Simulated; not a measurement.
Start of a relaxation of Ti₅AlN₆:

```
Ti Al N
1.0
     3.27224    0.00000    0.00000
     0.00000    3.27224    0.00000
     0.00000    0.00000   13.88295
Ti Al N
5 1 6
Direct
  0.50000 0.50000 0.16667
  0.00000 0.00000 0.33333
  0.50000 0.50000 0.50000
  0.00000 0.00000 0.66667
  0.50000 0.50000 0.83333
  0.00000 0.00000 0.00000
  0.00000 0.00000 0.16667
  0.50000 0.50000 0.33333
  0.00000 0.00000 0.50000
  0.50000 0.50000 0.66667
  0.00000 0.00000 0.83333
  0.50000 0.50000 0.00000
```

All numbers below come from DFT PBE, scalar-relativistic, plane waves, PAW. Cutoff 420 eV, Gaussian smearing, Γ-centred meshes. Cell and atoms relax first on a coarse mesh and then on a finer one. In between, the cell is made exact in the group found at 0.06 Å. In metals the finer mesh still leaves noise of several meV/atom or more. The steps can't lower the symmetry of their start. Collinear spin, starting moments Ti 1.0 (×5) μB; they died out on the coarse mesh, so the last step has no spin.

A guess keeps its type if space group and coordination stay and the shape of the cell changes little (axis ratios within about 15 %, angles within 6°); the volume may change.

Question: Will the relaxed cell still be of the starting type?

Answer: It keeps its type. The symmetry stays P4/mmm (No. 123). The volume per atom shrinks by 23.9 %, from 12.4 to 9.4 Å³. The shortest distance goes from 2.31 Å (Al–N and Ti–N) to 2.04 Å (Al–N). The ratio c/a of the conventional cell changes by a factor of 1.01. Counting neighbours within 15 % of an atom's shortest distance, the start has Al 6, N 6, Ti 6 and the end Al 6, N 6, Ti 6.

Energies over the elements count from the elements' standard structures at the same level (N₂ as a molecule), with no fitted energy shifts.

Question: At what energy does it end?

Answer: −1.59 eV/atom. Whether it is stable depends on the other phases of the system, which aren't compared here.

The last run used a 12×12×4 mesh (in the run's order of axes) for its 12-atom cell and Gaussian smearing of 0.10 eV. A structure relaxed within its symmetry needn't be a true minimum.

Wall time of the runs with 12 atoms in the input, where recorded: PBE single point, 1.8 min; PBE cell relaxation (2 runs), 6.4 to 9.1 min each. They ran on one thread of Intel Xeon at 2.5 GHz (Skylake/Cascade Lake). Launch command: `dft run input.yaml --threads 1 --pin off --max-ram 2560MiB --backend cpu --events-out ev --progress --plain --runs-dir out`. The times give a sense of scale, and aren't a controlled comparison. The hosts were shared with other jobs. The program was a development build.
